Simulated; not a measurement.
Space group P4/mmm (No. 123). a = 4.106 Å, b = 4.106 Å, c = 6.431 Å, α = 90.00°, β = 90.00°, γ = 90.00°
```csv
atom,site,symmetry,x,y,z
Ca,1d,4/mmm,0.5000,0.5000,0.5000
Ru,2f,mmm.,0.5000,0.0000,0.0000
O,1c,4/mmm,0.5000,0.5000,0.0000
O,4i,2mm.,0.0000,0.5000,0.7222
```

Equation of state of this CaRu₂O₅ structure (not necessarily the ground state), with shape and atoms relaxed at each volume where symmetry leaves them free. It has no gap at any of these volumes. Theory: DFT PBE, scalar-relativistic, plane waves, PAW.

Cutoff 420 eV; k points 8×8×6 on the computed 8-atom cell (Γ-centred); Gaussian smearing, width 0.10 eV; collinear spin from starting moments 0.0 0.3 0.3 0.0 0.0 0.0 0.0 0.0 μB.

| V (Å³/atom) | E − E(largest V) (meV/atom) | P (GPa) |
| --- | --- | --- |
| 11.925 | 35.86 | 16.08 |
| 12.331 | 2.25 | 10.55 |
| 12.738 | -18.48 | 5.91 |
| 13.144 | -28.20 | 2.09 |
| 13.551 | -31.30 | 0.00 |
| 13.957 | -28.25 | -2.43 |
| 14.364 | -19.34 | -4.52 |
| 14.906 | 0.00 | -6.81 |

Problem. Fit a third-order Birch–Murnaghan equation, E = E0 + (9V0B0/16)·[(x − 1)³B0' + (x − 1)²(6 − 4x)] with x = (V0/V)^(2/3), to E(V).

Solution. V0 = 13.51 Å³/atom, B0 = 87 GPa, B0' = 6.0.

The slope of the tabulated pressures gives B = 82 GPa at V0, so the fit is only rough here.

The cell was found from a structure generator's guess, not taken from experiment.

Of two of the runs behind this (PBE cell relaxation; inputs of 8 atoms), the shorter needed 71 s of wall time and the longer 3.6 min, on one thread of Intel Xeon Platinum 8488C (Sapphire Rapids). Launch command: `dft run input.yaml --threads 1 --pin off --max-ram 2560MiB --backend cpu --events-out ev --progress --plain --runs-dir out`. The hosts were shared, so the times are rough. The program was a development build.
